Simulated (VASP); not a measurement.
A run of VASP 6.6.1 is set up as follows.

Contents of POSCAR:

```
ZrO2
1.0
    3.1308994373      0.0000000000      0.0000000000
   -1.5654497186      2.7114384494      0.0000000000
    0.0000000000      0.0000000000     29.6912573608
Zr O
1 2
Direct
    0.3333333333      0.6666666667      0.3031195308
    0.6666666667      0.3333333333      0.3420492487
    0.6666666667      0.3333333333      0.2641898129
```

Contents of INCAR.step1:

```
SYSTEM = ZrO2
PREC     = Accurate       ! precision mode
ENCUT    = 520            ! plane-wave cutoff, eV
EDIFF    = 1E-5           ! SCF threshold, eV
ISMEAR   = 0              ! smearing method
SIGMA    = 0.01           ! smearing width, eV
LREAL    = .False.        ! projectors in reciprocal space
LASPH    = .True.         ! aspherical terms in the spheres
NELM     = 100            ! most SCF steps
ALGO     = Normal         ! electronic algorithm
ISIF     = 2              ! what is computed and relaxed
LWAVE    = .True.         ! write WAVECAR
LDIPOL   = .True.       
IDIPOL   = 3            
DIPOL    = 0.5 0.5 0.303
NBANDS   = 19             ! bands
GGA      = PE             ! functional
```

INCAR.step2

```
SYSTEM = ZrO2
PREC     = Accurate       ! precision mode
ENCUT    = 520            ! plane-wave cutoff, eV
EDIFF    = 1E-7           ! SCF threshold, eV
ISMEAR   = 0              ! smearing method
SIGMA    = 0.01           ! smearing width, eV
LREAL    = .False.        ! projectors in reciprocal space
LASPH    = .True.         ! aspherical terms in the spheres
NELM     = 100            ! most SCF steps
ALGO     = Normal         ! electronic algorithm
ISIF     = 2              ! what is computed and relaxed
LWAVE    = .False.        ! write WAVECAR
LCHARG   = .True.         ! write CHGCAR
LDIPOL   = .True.       
IDIPOL   = 3            
DIPOL    = 0.5 0.5 0.303
GGA      = PE             ! functional
LHFCALC  = .True.         ! exact exchange
HFSCREEN = 0.2079         ! screening, 1/A
PRECFOCK = Normal       
LELF     = .True.         ! ELF
LVHAR    = .True.       
LVACPOTAV= .True.       
NBANDS   = 19             ! bands
ISTART   = 1
```

Contents of KPOINTS:

```
regular mesh
0
Gamma
  6 6 1
  0 0 0
```

Potentials or basis: VASP PAW PBE potentials, release 64 (Zr_sv, O).

Command:

```sh
$ cat potpaw_PBE.64/Zr_sv/POTCAR potpaw_PBE.64/O/POTCAR > POTCAR
$ cp INCAR.step1 INCAR
$ mpirun -np 1 vasp_std > vasp.out
$ cp INCAR.step2 INCAR
$ mpirun -np 1 vasp_std > vasp.out
```

**Question.** Estimate the band gap on the k mesh.

**Answer.** 3.15 eV, indirect (least direct gap 3.42 eV).

**Question.** Estimate the largest force.

**Answer.** 0.310 eV/Å.

**Question.** What does it give for the ionisation potential of the upper face?

**Answer.** 9.26 eV.

Forces on the atoms (eV/Å):
```
Zr   0.000  0.000  0.000
O    0.000  0.000 -0.310
O    0.000  0.000  0.310
```

Caveat: the PAW data sets were made with another functional, which shifts forces and pressure a little.

Time and hardware: the HSE06 single point behind this (3 atoms in its input) took 33 min on one MPI rank of Intel Xeon 6975P-C (Granite Rapids). The host was shared with other jobs, which can slow a run.
